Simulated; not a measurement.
Theory: DFT PBE, scalar-relativistic, plane waves, PAW. Settings: cutoff 420 eV, Γ-centred meshes spaced at most about 0.3 Å⁻¹, and about 0.25 Å⁻¹ or finer for metals (2π included), Gaussian smearing. No spin polarisation.

All energies are static (0 K, no zero-point motion).

Compare these two cells of BeSi, each relaxed at this level.

A. Space group R-3m (No. 166), trigonal, a = 2.795 Å, c = 10.478 Å. Be has 6 Si at 2.38 Å and 6 Be at 2.80 Å; Si is surrounded by 6 Be at 2.38 Å and 6 Si at 2.80 Å.

B. Space group P4/mmm (No. 123), tetragonal, a = 2.548 Å, c = 3.434 Å. Around Be lie 8 Si at 2.49 Å and 4 Be at 2.55 Å; Si is surrounded by 8 Be at 2.49 Å and 4 Si at 2.55 Å.

Question: Which is lower in energy, and by how much?

Answer: A is lower, by 18 meV/atom. A has the CuPt (L1_1) type, space group R-3m (No. 166), 11.8 Å³/atom and no gap on its mesh; B has the CuAu (L1_0) type, space group P4/mmm (No. 123), 11.1 Å³/atom and no gap. Counting Si atoms around Be (those within 1.25 times the shortest such distance or 1.15 times the sum of covalent radii; the shortest distance is added where it is long for a bond), A has Be 6 and B has Be 8 from 2.5 Å. B holds Si–Si nets (shortest 2.55 Å); in A the shortest Si–Si distance is 2.80 Å, near bonding range too. The lower one is the more open, so pressure narrows the difference. Even the lower one lies +0.37 eV/atom against the reference forms of the elements (uncorrected), so neither is stable at this level. Both come from invented guesses.

The k mesh leaves some 4 meV/atom of noise in the energy of each metallic cell. Cells relaxed within their symmetry can be saddle points.
